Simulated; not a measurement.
**Calculated In-113 nuclear quadrupole resonance for MgIn₂O₄**

Cell: a Materials Project structure (computed, not necessarily an observed phase), ions relaxed with PBE at fixed cell.

Space group Fd-3m:1 (No. 227); a = 9.0597 Å.

| site | Wyckoff | site symmetry | x | y | z |
| --- | --- | --- | --- | --- | --- |
| Mg | 8b | -43m | 0.2500 | 0.2500 | 0.7500 |
| In | 16c | .-3m | 0.6250 | 0.3750 | 0.8750 |
| O | 32e | .3m | 0.8691 | 0.8691 | 0.3691 |

One atom of each set is listed; the run and its k-mesh use a cell of 14 atoms with edges of 6.41, 6.41, 6.41 Å.

Computed with an electronic-structure code: DFT, r2SCAN, plane waves and PAW, scalar-relativistic, 500 eV cutoff, Γ-centred 4×4×4 k-points, Fermi–Dirac smearing 0.02 eV.

In-113: I = 9/2, Q = 761.0 mb (year-2017 value). Static lattice, zero field.

Q: At which frequencies do the In-113 NQR lines lie?

A: For I = 9/2 and η = 0 the lines are |C_Q|/24 times 1, 2, 3 and 4; η shifts the lowest up most.

```tsv
site	atoms	V_zz (10²¹ V/m²)	C_Q (MHz)	η	line frequencies (MHz)
In	4	-1.42	-26.1	0.00	1.09, 2.18, 3.26, 4.35
```

Q: And for 115In (I = 9/2, Q = 772.0 mb) on In?

A: C_Q scales with Q to -26.5 MHz, with lines at 1.10, 2.21, 3.31, 4.41 MHz.

An axis of threefold or higher order runs through In, so V_zz lies along it and η is zero.

At this cell the r2SCAN pressure is -6 GPa, so with r2SCAN the cell would shrink if it were relaxed. The entry's cell may itself be off. The largest force is 0.3 eV/Å, so the atoms aren't at the calculated equilibrium and relaxing them would move these values. Without spin–orbit coupling (the program notes it for In) the gradients can shift by some per cent, and by up to a factor of two, as the program warns.

Run time: the run behind this (14 atoms in its input) took 44 s of wall time on one thread of Arm Neoverse N1. Command: `dft run input.yaml --threads 1 --pin off --max-ram 2560MiB --backend cpu --events-out ev --progress --plain --runs-dir out`. The host was shared, and the program was a development build.
